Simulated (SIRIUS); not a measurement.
# CuO (P-6m2) in SIRIUS: a series of runs, part 2 of 4

SIRIUS 7.12.0. The steps go on from the part before.

**3. Equation of state, WC, 9.26 Å³/atom (volume scaled by 0.96)**

Contents of sirius.json:

```json
{
  "control": {
    "processing_unit": "cpu",
    "std_evp_solver_name": "lapack",
    "gen_evp_solver_name": "lapack",
    "verbosity": 2,
    "print_forces": false,
    "ortho_rf": true,
    "use_second_variation": true,
    "rmt_max": 3.0,
    "num_bands_to_print": 22,
    "save_wf": true
  },
  "parameters": {
    "electronic_structure_method": "full_potential_lapwlo",
    "xc_functionals": ["XC_GGA_X_WC", "XC_GGA_C_PBE"],
    "core_relativity": "dirac",
    "valence_relativity": "iora",
    "num_fv_states": 22,
    "smearing": "fermi_dirac",
    "smearing_width": 0.0018374661,
    "pw_cutoff": 24,
    "gk_cutoff": 4.62,
    "lmax_apw": 12,
    "lmax_rho": 8,
    "lmax_pot": 8,
    "num_mag_dims": 0,
    "auto_rmt": 0,
    "ngridk": [6, 6, 5],
    "shiftk": [0, 0, 0],
    "num_dft_iter": 80,
    "energy_tol": 1e-07,
    "density_tol": 1e-05,
    "use_symmetry": true
  },
  "settings": {"tol_ne": 1e-10},
  "iterative_solver": {"type": "exact"},
  "mixer": {"type": "anderson", "beta": 0.5, "max_history": 8},
  "unit_cell": {
    "lattice_vectors": [[5.2874379991, 0.0, 0.0], [-2.6437189903, 4.5790556307, 0.0], [0.0, 0.0, 5.1602775181]],
    "atom_types": ["Cu", "O"],
    "atom_files": {"Cu": "Cu.json", "O": "O.json"},
    "atoms": {"Cu": [[0.0, 0.0, 0.0]], "O": [[0.6666666667, 0.3333333333, 0.5]]}
  }
}
```

Contents of Cu.json:

```json
{
  "name": "copper",
  "symbol": "Cu",
  "number": 29,
  "mass": 63.546,
  "rmin": 1e-06,
  "rmt": 2.34,
  "nrmt": 800,
  "rinf": 15.61,
  "core": "1s2s2p",
  "valence": [
    {"basis": [{"enu": 0.04, "dme": 0, "n": 0, "auto": 0}, {"enu": 0.04, "dme": 1, "n": 0, "auto": 0}]},
    {"l": 0, "n": 1, "basis": [{"enu": 0.14, "dme": 0, "n": 0, "auto": 0}]},
    {"l": 1, "n": 2, "basis": [{"enu": 0.14, "dme": 0, "n": 0, "auto": 0}]},
    {"l": 2, "n": 3, "basis": [{"enu": 0.14, "dme": 0, "n": 0, "auto": 0}]},
    {"l": 3, "n": 4, "basis": [{"enu": 0.14, "dme": 0, "n": 0, "auto": 0}]}
  ],
  "lo": [
    {"l": 0, "basis": [{"enu": 0.14, "dme": 0, "n": 0, "auto": 0}, {"enu": 0.14, "dme": 1, "n": 0, "auto": 0}]},
    {
      "l": 0,
      "basis": [{"enu": -3.8659, "dme": 0, "n": 3, "auto": 1}, {"enu": -3.8659, "dme": 1, "n": 3, "auto": 1}]
    },
    {
      "l": 0,
      "basis": [{"enu": -3.8659, "dme": 1, "n": 3, "auto": 1}, {"enu": 0.14, "dme": 0, "n": 0, "auto": 0}]
    },
    {"l": 0, "basis": [{"enu": 0.14, "dme": 0, "n": 0, "auto": 0}, {"enu": 3.0621, "dme": 0, "n": 0, "auto": 0}]},
    {"l": 1, "basis": [{"enu": 0.14, "dme": 0, "n": 0, "auto": 0}, {"enu": 0.14, "dme": 1, "n": 0, "auto": 0}]},
    {
      "l": 1,
      "basis": [{"enu": -2.3253, "dme": 0, "n": 3, "auto": 1}, {"enu": -2.3253, "dme": 1, "n": 3, "auto": 1}]
    },
    {
      "l": 1,
      "basis": [{"enu": -2.3253, "dme": 1, "n": 3, "auto": 1}, {"enu": 0.14, "dme": 0, "n": 0, "auto": 0}]
    },
    {"l": 1, "basis": [{"enu": 0.14, "dme": 0, "n": 0, "auto": 0}, {"enu": 3.5004, "dme": 0, "n": 0, "auto": 0}]},
    {"l": 2, "basis": [{"enu": 0.14, "dme": 0, "n": 0, "auto": 0}, {"enu": 0.14, "dme": 1, "n": 0, "auto": 0}]},
    {"l": 2, "basis": [{"enu": 0.14, "dme": 1, "n": 0, "auto": 0}, {"enu": 0.14, "dme": 2, "n": 0, "auto": 0}]},
    {"l": 2, "basis": [{"enu": 0.14, "dme": 0, "n": 0, "auto": 0}, {"enu": 2.989, "dme": 0, "n": 0, "auto": 0}]},
    {"l": 3, "basis": [{"enu": 0.14, "dme": 0, "n": 0, "auto": 0}, {"enu": 0.14, "dme": 1, "n": 0, "auto": 0}]},
    {"l": 3, "basis": [{"enu": 0.14, "dme": 0, "n": 0, "auto": 0}, {"enu": 3.3177, "dme": 0, "n": 0, "auto": 0}]}
  ],
  "free_atom": [... radial grid and density of the free atom, the start of the SCF ...]
}
```

Contents of O.json:

```json
{
  "name": "oxygen",
  "symbol": "O",
  "number": 8,
  "mass": 15.9994,
  "rmin": 1e-06,
  "rmt": 1.56,
  "nrmt": 800,
  "rinf": 11.55,
  "core": "1s",
  "valence": [
    {"basis": [{"enu": 0.04, "dme": 0, "n": 0, "auto": 0}, {"enu": 0.04, "dme": 1, "n": 0, "auto": 0}]},
    {"l": 0, "n": 1, "basis": [{"enu": -0.0771, "dme": 0, "n": 0, "auto": 0}]},
    {"l": 1, "n": 2, "basis": [{"enu": 0.14, "dme": 0, "n": 0, "auto": 0}]},
    {"l": 2, "n": 3, "basis": [{"enu": 0.14, "dme": 0, "n": 0, "auto": 0}]},
    {"l": 3, "n": 4, "basis": [{"enu": 0.14, "dme": 0, "n": 0, "auto": 0}]}
  ],
  "lo": [
    {
      "l": 0,
      "basis": [{"enu": -0.0771, "dme": 0, "n": 0, "auto": 0}, {"enu": -0.0771, "dme": 1, "n": 0, "auto": 0}]
    },
    {
      "l": 0,
      "basis": [{"enu": -0.0771, "dme": 1, "n": 0, "auto": 0}, {"enu": -0.0771, "dme": 2, "n": 0, "auto": 0}]
    },
    {
      "l": 0,
      "basis": [{"enu": -0.0771, "dme": 0, "n": 0, "auto": 0}, {"enu": 4.8538, "dme": 0, "n": 0, "auto": 0}]
    },
    {"l": 1, "basis": [{"enu": 0.14, "dme": 0, "n": 0, "auto": 0}, {"enu": 0.14, "dme": 1, "n": 0, "auto": 0}]},
    {"l": 1, "basis": [{"enu": 0.14, "dme": 1, "n": 0, "auto": 0}, {"enu": 0.14, "dme": 2, "n": 0, "auto": 0}]},
    {"l": 1, "basis": [{"enu": 0.14, "dme": 0, "n": 0, "auto": 0}, {"enu": 5.8106, "dme": 0, "n": 0, "auto": 0}]},
    {"l": 2, "basis": [{"enu": 0.14, "dme": 0, "n": 0, "auto": 0}, {"enu": 0.14, "dme": 1, "n": 0, "auto": 0}]},
    {"l": 2, "basis": [{"enu": 0.14, "dme": 1, "n": 0, "auto": 0}, {"enu": 0.14, "dme": 2, "n": 0, "auto": 0}]},
    {"l": 2, "basis": [{"enu": 0.14, "dme": 0, "n": 0, "auto": 0}, {"enu": 6.5503, "dme": 0, "n": 0, "auto": 0}]},
    {"l": 3, "basis": [{"enu": 0.14, "dme": 0, "n": 0, "auto": 0}, {"enu": 0.14, "dme": 1, "n": 0, "auto": 0}]}
  ],
  "free_atom": [... radial grid and density of the free atom, the start of the SCF ...]
}
```

Contents of sirius_start.json:

```json
{
  "control": {
    "processing_unit": "cpu",
    "std_evp_solver_name": "lapack",
    "gen_evp_solver_name": "lapack",
    "verbosity": 1,
    "print_forces": false,
    "ortho_rf": true,
    "use_second_variation": true,
    "rmt_max": 3.0,
    "num_bands_to_print": 22,
    "save_wf": false
  },
  "parameters": {
    "electronic_structure_method": "full_potential_lapwlo",
    "xc_functionals": ["XC_LDA_X", "XC_LDA_C_PW"],
    "core_relativity": "dirac",
    "valence_relativity": "iora",
    "num_fv_states": 22,
    "smearing": "fermi_dirac",
    "smearing_width": 0.0055123983,
    "pw_cutoff": 24,
    "gk_cutoff": 3.69,
    "lmax_apw": 12,
    "lmax_rho": 8,
    "lmax_pot": 8,
    "num_mag_dims": 0,
    "auto_rmt": 0,
    "ngridk": [2, 2, 2],
    "shiftk": [0, 0, 0],
    "num_dft_iter": 30,
    "energy_tol": 0.01,
    "density_tol": 0.05,
    "use_symmetry": true
  },
  "settings": {"tol_ne": 1e-10},
  "iterative_solver": {"type": "exact"},
  "mixer": {"type": "anderson", "beta": 0.5, "max_history": 8},
  "unit_cell": {
    "lattice_vectors": [[5.2874379991, 0.0, 0.0], [-2.6437189903, 4.5790556307, 0.0], [0.0, 0.0, 5.1602775181]],
    "atom_types": ["Cu", "O"],
    "atom_files": {"Cu": "Cu.json", "O": "O.json"},
    "atoms": {"Cu": [[0.0, 0.0, 0.0]], "O": [[0.6666666667, 0.3333333333, 0.5]]}
  }
}
```

Potentials or basis: all-electron FP-LAPW, apw+lo standard.

On the command line:

```bash
OMP_NUM_THREADS=2 sirius.scf --input=sirius_start.json --output=start.json
OMP_NUM_THREADS=2 sirius.scf --input=sirius.json --output=output.json --task=1
```

It took 29 s on 2 threads of Arm Neoverse V2, shared host; peak memory 0.44 GiB.

It converged, with:

* Free energy: -47067.2938 eV
* Band gap on the k mesh: none (metal or under the smearing width)
* All electrons inside the program's atomic spheres: Cu 28.07; O 6.94 (radii Cu 2.34, O 1.56 bohr)

Caveat: the k mesh is coarse (spacing up to 0.46 Å⁻¹), so the values aren't converged; an odd number of electrons without spin polarisation forces a metal; a magnetic or distorted state may lie lower; the run has no spin polarisation; semilocal functionals often make such compounds metallic where correlation or magnetic order opens a gap, which also shifts bond lengths.

**4. Equation of state, WC, 9.45 Å³/atom (volume scaled by 0.98)**

sirius.json: that of step 3 with these lines changed.

```diff
@@ -39,3 +39,3 @@
   "unit_cell": {
-    "lattice_vectors": [[5.2874379991, 0.0, 0.0], [-2.6437189903, 4.5790556307, 0.0], [0.0, 0.0, 5.1602775181]],
+    "lattice_vectors": [[5.3239042411, 0.0, 0.0], [-2.6619521111, 4.6106363226, 0.0], [0.0, 0.0, 5.1958667634]],
     "atom_types": ["Cu", "O"],
```

Contents of Cu.json:

```json
{
  "name": "copper",
  "symbol": "Cu",
  "number": 29,
  "mass": 63.546,
  "rmin": 1e-06,
  "rmt": 2.34,
  "nrmt": 800,
  "rinf": 15.61,
  "core": "1s2s2p",
  "valence": [
    {"basis": [{"enu": 0.03, "dme": 0, "n": 0, "auto": 0}, {"enu": 0.03, "dme": 1, "n": 0, "auto": 0}]},
    {"l": 0, "n": 1, "basis": [{"enu": 0.13, "dme": 0, "n": 0, "auto": 0}]},
    {"l": 1, "n": 2, "basis": [{"enu": 0.13, "dme": 0, "n": 0, "auto": 0}]},
    {"l": 2, "n": 3, "basis": [{"enu": 0.13, "dme": 0, "n": 0, "auto": 0}]},
    {"l": 3, "n": 4, "basis": [{"enu": 0.13, "dme": 0, "n": 0, "auto": 0}]}
  ],
  "lo": [
    {"l": 0, "basis": [{"enu": 0.13, "dme": 0, "n": 0, "auto": 0}, {"enu": 0.13, "dme": 1, "n": 0, "auto": 0}]},
    {
      "l": 0,
      "basis": [{"enu": -3.8759, "dme": 0, "n": 3, "auto": 1}, {"enu": -3.8759, "dme": 1, "n": 3, "auto": 1}]
    },
    {
      "l": 0,
      "basis": [{"enu": -3.8759, "dme": 1, "n": 3, "auto": 1}, {"enu": 0.13, "dme": 0, "n": 0, "auto": 0}]
    },
    {"l": 0, "basis": [{"enu": 0.13, "dme": 0, "n": 0, "auto": 0}, {"enu": 3.0521, "dme": 0, "n": 0, "auto": 0}]},
    {"l": 1, "basis": [{"enu": 0.13, "dme": 0, "n": 0, "auto": 0}, {"enu": 0.13, "dme": 1, "n": 0, "auto": 0}]},
    {
      "l": 1,
      "basis": [{"enu": -2.3353, "dme": 0, "n": 3, "auto": 1}, {"enu": -2.3353, "dme": 1, "n": 3, "auto": 1}]
    },
    {
      "l": 1,
      "basis": [{"enu": -2.3353, "dme": 1, "n": 3, "auto": 1}, {"enu": 0.13, "dme": 0, "n": 0, "auto": 0}]
    },
    {"l": 1, "basis": [{"enu": 0.13, "dme": 0, "n": 0, "auto": 0}, {"enu": 3.4904, "dme": 0, "n": 0, "auto": 0}]},
    {"l": 2, "basis": [{"enu": 0.13, "dme": 0, "n": 0, "auto": 0}, {"enu": 0.13, "dme": 1, "n": 0, "auto": 0}]},
    {"l": 2, "basis": [{"enu": 0.13, "dme": 1, "n": 0, "auto": 0}, {"enu": 0.13, "dme": 2, "n": 0, "auto": 0}]},
    {"l": 2, "basis": [{"enu": 0.13, "dme": 0, "n": 0, "auto": 0}, {"enu": 2.979, "dme": 0, "n": 0, "auto": 0}]},
    {"l": 3, "basis": [{"enu": 0.13, "dme": 0, "n": 0, "auto": 0}, {"enu": 0.13, "dme": 1, "n": 0, "auto": 0}]},
    {"l": 3, "basis": [{"enu": 0.13, "dme": 0, "n": 0, "auto": 0}, {"enu": 3.3077, "dme": 0, "n": 0, "auto": 0}]}
  ],
  "free_atom": [... radial grid and density of the free atom, the start of the SCF ...]
}
```

Contents of O.json:

```json
{
  "name": "oxygen",
  "symbol": "O",
  "number": 8,
  "mass": 15.9994,
  "rmin": 1e-06,
  "rmt": 1.56,
  "nrmt": 800,
  "rinf": 11.55,
  "core": "1s",
  "valence": [
    {"basis": [{"enu": 0.03, "dme": 0, "n": 0, "auto": 0}, {"enu": 0.03, "dme": 1, "n": 0, "auto": 0}]},
    {"l": 0, "n": 1, "basis": [{"enu": -0.0871, "dme": 0, "n": 0, "auto": 0}]},
    {"l": 1, "n": 2, "basis": [{"enu": 0.13, "dme": 0, "n": 0, "auto": 0}]},
    {"l": 2, "n": 3, "basis": [{"enu": 0.13, "dme": 0, "n": 0, "auto": 0}]},
    {"l": 3, "n": 4, "basis": [{"enu": 0.13, "dme": 0, "n": 0, "auto": 0}]}
  ],
  "lo": [
    {
      "l": 0,
      "basis": [{"enu": -0.0871, "dme": 0, "n": 0, "auto": 0}, {"enu": -0.0871, "dme": 1, "n": 0, "auto": 0}]
    },
    {
      "l": 0,
      "basis": [{"enu": -0.0871, "dme": 1, "n": 0, "auto": 0}, {"enu": -0.0871, "dme": 2, "n": 0, "auto": 0}]
    },
    {
      "l": 0,
      "basis": [{"enu": -0.0871, "dme": 0, "n": 0, "auto": 0}, {"enu": 4.8438, "dme": 0, "n": 0, "auto": 0}]
    },
    {"l": 1, "basis": [{"enu": 0.13, "dme": 0, "n": 0, "auto": 0}, {"enu": 0.13, "dme": 1, "n": 0, "auto": 0}]},
    {"l": 1, "basis": [{"enu": 0.13, "dme": 1, "n": 0, "auto": 0}, {"enu": 0.13, "dme": 2, "n": 0, "auto": 0}]},
    {"l": 1, "basis": [{"enu": 0.13, "dme": 0, "n": 0, "auto": 0}, {"enu": 5.8006, "dme": 0, "n": 0, "auto": 0}]},
    {"l": 2, "basis": [{"enu": 0.13, "dme": 0, "n": 0, "auto": 0}, {"enu": 0.13, "dme": 1, "n": 0, "auto": 0}]},
    {"l": 2, "basis": [{"enu": 0.13, "dme": 1, "n": 0, "auto": 0}, {"enu": 0.13, "dme": 2, "n": 0, "auto": 0}]},
    {"l": 2, "basis": [{"enu": 0.13, "dme": 0, "n": 0, "auto": 0}, {"enu": 6.5403, "dme": 0, "n": 0, "auto": 0}]},
    {"l": 3, "basis": [{"enu": 0.13, "dme": 0, "n": 0, "auto": 0}, {"enu": 0.13, "dme": 1, "n": 0, "auto": 0}]}
  ],
  "free_atom": [... radial grid and density of the free atom, the start of the SCF ...]
}
```

sirius_start.json: that of step 3 with these lines changed.

```diff
@@ -39,3 +39,3 @@
   "unit_cell": {
-    "lattice_vectors": [[5.2874379991, 0.0, 0.0], [-2.6437189903, 4.5790556307, 0.0], [0.0, 0.0, 5.1602775181]],
+    "lattice_vectors": [[5.3239042411, 0.0, 0.0], [-2.6619521111, 4.6106363226, 0.0], [0.0, 0.0, 5.1958667634]],
     "atom_types": ["Cu", "O"],
```

On the command line:

```bash
OMP_NUM_THREADS=2 sirius.scf --input=sirius_start.json --output=start.json
OMP_NUM_THREADS=2 sirius.scf --input=sirius.json --output=output.json --task=1
```

Run time: 29 s. Hardware: 2 threads of Arm Neoverse V2, shared host; peak memory 0.44 GiB.

Results (log left out):

```yaml
Free_energy: -47067.2834 eV
Band_gap_on_the_k_mesh: none (metal or under the smearing width)
All_electrons_inside_the_program's_atomic_spheres: Cu 28.03; O 6.93 (radii Cu 2.34, O 1.56 bohr)
```

Caveat: the k mesh is coarse (spacing up to 0.46 Å⁻¹), so the values aren't converged; an odd number of electrons without spin polarisation forces a metal; a magnetic or distorted state may lie lower; the run has no spin polarisation; semilocal functionals often make such compounds metallic where correlation or magnetic order opens a gap, which also shifts bond lengths.

(Continued in part 3 of 4.)
